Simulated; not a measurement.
All numbers below come from DFT PBE, scalar-relativistic, plane waves, PAW. Settings: cutoff 420 eV, Γ-centred meshes spaced at most about 0.3 Å⁻¹, and about 0.25 Å⁻¹ or finer for metals (2π included), Gaussian smearing. Spin is collinear in cells that carry moments; the others ran without spin or lost their moments.

Each guess is relaxed in cell and atoms at zero pressure, on a coarse mesh first where it starts far from rest and then on a converged one. The steps can't lower the symmetry of the start, but it can rise. Energies are static (0 K, no zero-point motion).

Two unrelaxed guesses for BiTe₃Ir:

A.

Space group Pm-3m (No. 221). a = 4.941 Å, b = 4.941 Å, c = 4.941 Å, α = 90.00°, β = 90.00°, γ = 90.00°
```json
{"atom": "Bi", "site": "1a", "symmetry": "m-3m", "x": "0.0000", "y": "0.0000", "z": "0.0000"}
{"atom": "Te", "site": "3d", "symmetry": "4/mm.m", "x": "0.0000", "y": "0.0000", "z": "0.5000"}
{"atom": "Ir", "site": "1b", "symmetry": "m-3m", "x": "0.5000", "y": "0.5000", "z": "0.5000"}
```

B.

Space group Pm-3m (No. 221). a = 5.064 Å, b = 5.064 Å, c = 5.064 Å, α = 90.00°, β = 90.00°, γ = 90.00°
```csv
atom,site,symmetry,x,y,z
Bi,1a,m-3m,0.0000,0.0000,0.0000
Te,3c,4/mm.m,0.0000,0.5000,0.5000
Ir,1b,m-3m,0.5000,0.5000,0.5000
```

Question: Where do they end, and which end is lower?

Answer: B ends lower, by 1.28 eV/atom. A: Pm-3m at 24.1 Å³/atom → Pm-3m (antiperovskite type) at 39.9 Å³/atom; B: Pm-3m at 26.0 Å³/atom → Pm-3m (antiperovskite type) at 29.3 Å³/atom. Counting Te atoms around Bi and Ir (those within 1.25 times the shortest such distance or 1.15 times the sum of covalent radii, 1.27 where that leaves under three; the shortest distance is added where it exceeds 1.18 times the sum of covalent radii), the end of A has Bi 6, Ir 12 from 4.1 Å and the end of B has Bi 12 from 3.7 Å, Ir 6. End of A. Conventional cell: a = 5.843 Å. Around Bi lie 6 Te at 2.92 Å; Te is surrounded by 2 Bi at 2.92 Å, 4 Ir at 4.13 Å and 8 Te at 4.13 Å; around Ir lie 12 Te at 4.13 Å (long against the sum of covalent radii). End of B. Conventional cell: a = 5.274 Å. Around Bi lie 12 Te at 3.73 Å; Te is surrounded by 2 Ir at 2.64 Å, 4 Bi at 3.73 Å and 8 Te at 3.73 Å; around Ir lie 6 Te at 2.64 Å.

Ends held by symmetry can be saddle points. Even the lowest of the cells shown lies +0.38 eV/atom against the elements. These runs have no spin–orbit coupling, which can matter for Bi, Ir and Te. Another magnetic order may lie lower. Some structure types and database cells were kept out of the candidates from the start, so a known form may be missing.
